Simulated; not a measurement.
The numbers come from plane-wave PAW DFT: PBE, no spin polarisation, 420 eV, 6×6×6 Γ-centred k points, gaussian occupations (width 0.1763 eV). Nothing was relaxed.

Computed maps in the lattice plane spanned by a (left to right, 6.21 Å, 19 points from zero) and b (bottom to top, 6.21 Å, 19 points from zero), 90° apart, at height 0.000 along c. The fields are smooth PAW ones with compensation charges, not the true ones near nuclei.

Valence density. Digits on a logarithmic scale: 0 up to 0.03 e/Å³, each further digit a factor of 1.6, 9 from 1.3 e/Å³ up:
```
9997432100001234799
9986432100011234689
7765433211112344567
4444443322223344444
3334444333334444333
2223344455554443322
0112344578875433211
0011235799997532100
0001235899998532100
0001235899998532100
0001235799997532110
0112334578875443211
2223344455554443322
3333444433333444433
4444443322223344444
7765443211112334567
9986432110001234689
9997432100001234799
9997432000000234799
```

ELF. Ten even steps from '0' (0.00) to '9' (0.87):
```
8752211000000122257
6532222100001232235
3222343210012444222
2224554321123555322
1234555422234555421
1124554322223454321
0012343223322343210
0001232220022222100
0000122300003221000
0000122300003221000
0001222220022232100
0012343223322343210
1123454322223455421
1124555432224555432
2223555321123455422
3222444210012343222
6532232100001222235
8752221000000112257
9863211000000112368
```

Problem. The cell is InAgTe₂. Which atoms lie within 0.2 Å of this plane, and where (fractions of a and b)?

Solution. Ag at (0.00, 0.00), In at (0.50, 0.50). The whole cell:
```
Ag Te In
1.0
     0.00000    6.20912    0.00000
     6.20912    0.00000    0.00000
     3.10456    3.10456   -6.21214
Ag Te In
2 4 2
Direct
  0.00000 0.00000 0.00000
  0.75000 0.25000 0.50000
  0.37500 0.35000 0.75000
  0.65000 0.12500 0.25000
  0.87500 0.90000 0.75000
  0.10000 0.62500 0.25000
  0.50000 0.50000 0.00000
  0.25000 0.75000 0.50000
```

Origin: a known structure type with other elements, at an estimated volume, so it need not be a known compound. Caveats: wide smearing.

The run behind this (8 atoms in its input) took 1.9 min of wall time on one thread (processor not recorded). The program was a development build.
